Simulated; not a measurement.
The calculation used DFT PBE, scalar-relativistic, plane waves, PAW. Cutoff 420 eV, Γ-centred meshes of about 0.25 Å⁻¹ or finer for metals and 0.3 Å⁻¹ for insulators (2π included), Gaussian smearing. No spin polarisation.

These are static total energies at zero pressure.

Two relaxed structures of NaCa4Lu3:

A. Space group Im-3m (No. 229), cubic, a = 8.238 Å. Na has 8 Ca at 3.57 Å and 6 Lu at 4.12 Å; around Ca lie 2 Na at 3.57 Å, 6 Lu at 3.57 Å and 6 Ca at 4.12 Å; Lu is surrounded by 8 Ca at 3.57 Å, 2 Na at 4.12 Å and 4 Lu at 4.12 Å.

B. Space group I4/mmm (No. 139), tetragonal, a = 5.998 Å, c = 15.656 Å. Around Na lie 8 Ca at 3.59 Å and 6 Lu at 4.03–4.24 Å; around Ca lie 6 Lu at 3.51–3.64 Å, 2 Na at 3.59 Å, 2 Ca at 3.88–3.95 Å and 4 Ca at 4.24 Å; Lu on a site of symmetry 4mm is surrounded by 8 Ca at 3.51–3.64 Å, 1 Lu at 3.80 Å, 1 Na at 4.03 Å and 4 Lu at 4.25 Å; Lu on a site of symmetry 4/mmm has 8 Ca at 3.59 Å, 2 Lu at 3.80 Å and 4 Na at 4.24 Å.

Question: Which form is favoured at zero pressure, and by what margin per atom?

Answer: B is lower, by 10 meV/atom. A has space group Im-3m (No. 229), 34.9 Å³/atom and no gap on its mesh; B has space group I4/mmm (No. 139), 35.2 Å³/atom and no gap. Counting all near atoms (those within 1.25 times the shortest distance at each site; a plus sign parts nearer from farther groups; a slash parts the counts of unlike sites), A has Na 8+6, Ca 8+6, Lu 8+6 and B has Na 8+6, Ca 14, Lu 10+4/14. Even the lower one lies +0.24 eV/atom against the reference forms of the elements (uncorrected), so neither is stable at this level. Both come from trial cells of a structure search, whose lowest cell (P4/mmm, 35.8 Å³/atom) lies 61 meV/atom below the lower of the two.

The k mesh leaves some 4 meV/atom of noise in the energy of each metallic cell. A magnetic state wasn't ruled out in cells without spin, among them Im-3m, I4/mmm. Cells relaxed within their symmetry can be saddle points. Some structure types and database cells were kept out of the candidates from the start, so a known form may be missing.

Time and hardware: 3 of the runs behind this (PBE cell relaxation; inputs of 8 atoms) needed 78 s to 18 min of wall time each, on one thread of Arm Neoverse V2. Launch command: `dft run input.yaml --threads 1 --pin off --max-ram 2560MiB --backend cpu --events-out ev --progress --plain --runs-dir out`. The hosts were shared, so the times are rough. The program was a development build.
